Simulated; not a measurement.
# PtS (zincblende structure): a workflow

The computed numbers are results of PBE, scalar-relativistic (collinear spin) in a plane-wave PAW code at 420 eV, 10×10×10 k-mesh, Gaussian smearing of 0.05 eV. The datasets are the program's generated set soft_2.

The structure was built from a prototype; whether the compound forms in it isn't claimed.

Starting cell:

```
Pt S
1.0
     0.00000    2.87636    2.87636
     2.87636    0.00000    2.87636
     2.87636    2.87636    0.00000
Pt S
1 1
Direct
  0.00000 0.00000 0.00000
  0.25000 0.25000 0.25000
```

Starting moments (μB, in the order of the atoms): 2.0, 0.0.

The first steps of the search for zero pressure:

```csv
run,level,k-mesh,kind,V (Å³/atom),P (GPa),gap on the mesh (eV)
1,PBE,10×10×10,fixed cell,23.80,-13.1,metal
```

(1) At which volume does PBE reach zero pressure?

Answer:

(1) 19.86 Å³/atom, about 16.5 % under the start.

The steps that followed:

```csv
run,level,k-mesh,kind,V (Å³/atom),P (GPa),E − E(final) (meV/atom),gap on the mesh (eV)
2,PBE,10×10×10,fixed cell,21.73,-8.2,52.4,metal
3,PBE,10×10×10,fixed cell,19.65,1.2,0.7,metal
4,PBE,10×10×10,fixed cell,19.86,0.0,0.0,metal
```

The cell is relaxed to zero pressure at this level.

The final structure (symmetry read at 0.01 Å). Symmetry: F-43m, No. 216, cubic system. Conventional cell: a = 5.416 Å, b = 5.416 Å, c = 5.416 Å, α = 90.00°, β = 90.00°, γ = 90.00°. Pt (site symmetry -43m) has 4 S at 2.35 Å as nearest neighbours. S (site symmetry -43m) is surrounded by 4 Pt at 2.35 Å. (Shells end 15 % past the nearest neighbour.)

| atom | site | symmetry | x | y | z |
| --- | --- | --- | --- | --- | --- |
| Pt | 4a | -43m | 0.0000 | 0.0000 | 0.0000 |
| S | 4d | -43m | 0.2500 | 0.2500 | 0.7500 |

- None of 4 magnetic starts ended more than 0.5 meV/atom under the solution without spin polarisation.
- At the final geometry the gap, band path included, is zero (metallic) and no site carries a moment.
- The equation of state gives B0 = 114 GPa and B0′ = 4.9.
- Against the elements' standard states, run alike and uncorrected, the formation energy is 0.02 eV/atom.
- The runs in the table took roughly 0.5 core-minutes.

Scalar-relativistic only: spin–orbit splittings of the heavy atoms' levels are missing.

Hardware used for the timed run behind this: 2 threads of Arm Neoverse V2. The host was shared with other jobs. The program was a development build.
